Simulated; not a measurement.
## ZnSe4 polymorphs, one row open

The calculation used DFT PBE, scalar-relativistic, plane waves, PAW. All cells share a 420 eV cutoff and Γ-centred k meshes spaced at most about 0.3 Å⁻¹ (about 0.25 or finer for metals, 2π included). No spin polarisation.

All energies are static (0 K, no zero-point motion). Rows are sorted by volume; energies count from the lowest form computed. Coordination counts Se atoms around Zn (those within 1.25 times the shortest such distance or 1.15 times the sum of covalent radii).

```
row      form    source  atoms  coordination  V (Å³/atom)  gap on mesh (eV)  ΔE (meV/atom)
  1      R-3m  invented      5          Zn 6         21.4                 0             81
  2        C2  invented      5          Zn 4         26.0              0.77              0
  3      I4/m  invented      5          Zn 4         27.2                 0            136
  4      Cmmm  invented      5          Zn 4         28.0                 0              ?
  5    P2_1/m  invented     10          Zn 4         29.2                 0             15
  6  P6_3/mmc  invented     10          Zn 3         37.2                 0            259
```

The cell of row 4:

```cif
data_structure
_symmetry_space_group_name_H-M 'P 1'
_symmetry_Int_Tables_number 1
_cell_length_a 5.1620
_cell_length_b 5.1620
_cell_length_c 5.2986
_cell_angle_alpha 90.000
_cell_angle_beta 90.000
_cell_angle_gamma 97.042
_cell_volume 140.12
loop_
_atom_site_label
_atom_site_type_symbol
_atom_site_fract_x
_atom_site_fract_y
_atom_site_fract_z
_atom_site_occupancy
Zn1 Zn 0.50000 0.50000 0.50000 1
Se1 Se 0.76304 0.23696 0.21633 1
Se2 Se 0.23696 0.76304 0.21633 1
Se3 Se 0.23696 0.76304 0.78367 1
Se4 Se 0.76304 0.23696 0.78367 1
```

Question: How far above the lowest form does the open row lie?

Answer: 172 meV/atom, which puts it above row 3 and below row 6. Counting Se atoms around Zn, row 4 and the lowest form (row 2) both have Zn 4. Row 4 holds Se–Se pairs (shortest 2.29 Å); the lowest form (row 2) holds Se–Se units of three or more atoms (shortest 2.30 Å).

An observed structure of this formula, if there is one, may be missing.

Weakly bound directions are ill-defined at this level, which has no dispersion term (P2_1/m, Cmmm), and this can change margins and order among such cells. Kohn–Sham gaps at this level usually fall short of measured ones. Cells relaxed within their symmetry can be saddle points. Some structure types and database cells were kept out of the candidates from the start, so a known form may be missing.
